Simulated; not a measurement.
LaSb, h-MgO type, relaxed with r2SCAN. Space group P6_3/mmc (No. 194), hexagonal; conventional cell a = 5.555 Å, c = 6.501 Å, 43.44 Å³ an atom. La has 5 Sb at 3.21–3.25 Å; Sb has 5 La at 3.21–3.25 Å.

```
La Sb
1.0
     5.55499    0.00000    0.00000
    -2.77749    4.81076    0.00000
     0.00000    0.00000    6.50137
La Sb
2 2
Direct
  0.33333 0.66667 0.25000
  0.66667 0.33333 0.75000
  0.66667 0.33333 0.25000
  0.33333 0.66667 0.75000
```

The questions ask for values computed with a PAW code on this geometry. (Calculated; non-magnetic; the phase may be known or hypothetical.)

(1) Is there a gap with PBE, and of what kind?

(2) How does the gap change from PBE to LDA (6×6×4)?

(3) How does the gap change from PBE to PBE+SOC (6×6×4)?

(4) Estimate the gap with r2SCAN on 6×6×4.

(5) Roughly how does the cost of the LDA run (6×6×4) compare with r2SCAN's (6×6×4)?

(6) What do these levels agree on?

## Answers

(1) With PBE the bands overlap by 0.01 eV (counted from 1, band 26 peaks at Γ and band 27 bottoms out at K): no gap.

(2) LDA gives no gap: the lowest nominally empty band dips 0.02 eV below the top of the last filled one (its bottom at K, the top at Γ), so the cell is a metal or semimetal at this level.

(3) PBE+SOC gives no gap: the lowest nominally empty band dips 0.02 eV below the top of the last filled one (its bottom at K, the top at Γ), so the cell is a metal or semimetal at this level.

(4) r2SCAN gives an indirect gap of 0.18 eV, from Γ to K; the least direct gap is 0.56 eV at K.

(5) About 0.4 times as much (16 core-seconds against 40 core-seconds, on a shared machine).

(6) The levels disagree on the kind of gap: indirect with r2SCAN; no gap with LDA, PBE, PBE+SOC.

Only the levels marked +SOC include spin-orbit coupling.
